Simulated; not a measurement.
Level of theory: DFT PBE, scalar-relativistic, plane waves, PAW. Settings: cutoff 420 eV, Γ-centred meshes spaced at most about 0.3 Å⁻¹, and about 0.25 Å⁻¹ or finer for metals (2π included), Gaussian smearing. No spin polarisation.

These are static total energies at zero pressure.

Two relaxed structures of Al₅As:

A.

Space group P6_322 (No. 182). a = 5.026 Å, b = 5.026 Å, c = 9.332 Å, α = 90.00°, β = 90.00°, γ = 120.00°
| atom | site | symmetry | x | y | z |
| --- | --- | --- | --- | --- | --- |
| Al | 6g | .2. | 0.0000 | 0.6693 | 0.5000 |
| Al | 2b | 3.2 | 0.0000 | 0.0000 | 0.2500 |
| Al | 2d | 3.2 | 0.3333 | 0.6667 | 0.7500 |
| As | 2c | 3.2 | 0.6667 | 0.3333 | 0.7500 |

B.

Space group Pmm2 (No. 25). a = 3.997 Å, b = 4.034 Å, c = 14.370 Å, α = 90.00°, β = 90.00°, γ = 90.00°
```tsv
atom	site	symmetry	x	y	z
Al	1b	mm2	0.0000	0.5000	0.3179
Al	1c	mm2	0.5000	0.0000	0.1116
Al	1c	mm2	0.5000	0.0000	0.8649
Al	1b	mm2	0.0000	0.5000	0.8827
Al	1a	mm2	0.0000	0.0000	0.4452
Al	1c	mm2	0.5000	0.0000	0.5901
Al	1d	mm2	0.5000	0.5000	0.4563
Al	1b	mm2	0.0000	0.5000	0.5947
Al	1a	mm2	0.0000	0.0000	0.7301
Al	1d	mm2	0.5000	0.5000	0.7393
As	1d	mm2	0.5000	0.5000	0.2106
As	1a	mm2	0.0000	0.0000	0.0027
```

Question: Which is lower in energy, and by how much?

Answer: B is lower, by 91 meV/atom. A has Al and As ordered on dhcp sites, space group P6_322 (No. 182), 17.0 Å³/atom and no gap on its mesh; B has space group Pmm2 (No. 25), 19.3 Å³/atom and no gap. Counting Al atoms around As (those within 1.25 times the shortest such distance or 1.15 times the sum of covalent radii, 1.27 where that leaves under three; the shortest distance is added where it exceeds 1.18 times the sum of covalent radii; a slash parts the counts of unlike sites), A has As 12 from 2.9 Å and B has As 4/6. The lower one is the more open, so pressure narrows the difference. In A, Al on a site of symmetry 2 is surrounded by 10 Al at 2.86–2.91 Å and 2 As at 2.88 Å; around Al on a site of symmetry 32 lie 9 Al at 2.86–2.90 Å and 3 As at 2.90 Å; around As lie 12 Al at 2.88–2.90 Å; 1 more site not described. In B, around Al on its first site lie 2 As at 2.52 Å and 4 Al at 2.72–2.82 Å; Al on its second site is surrounded by 4 As at 2.47–2.54 Å, 1 Al at 3.55 Å, 8 Al at 4.00–4.10 Å and 4 Al at 4.35 Å; around As on its first site lie 4 Al at 2.47–2.52 Å; 9 more sites not described. Both come from invented guesses.

Cells relaxed within their symmetry can be saddle points.
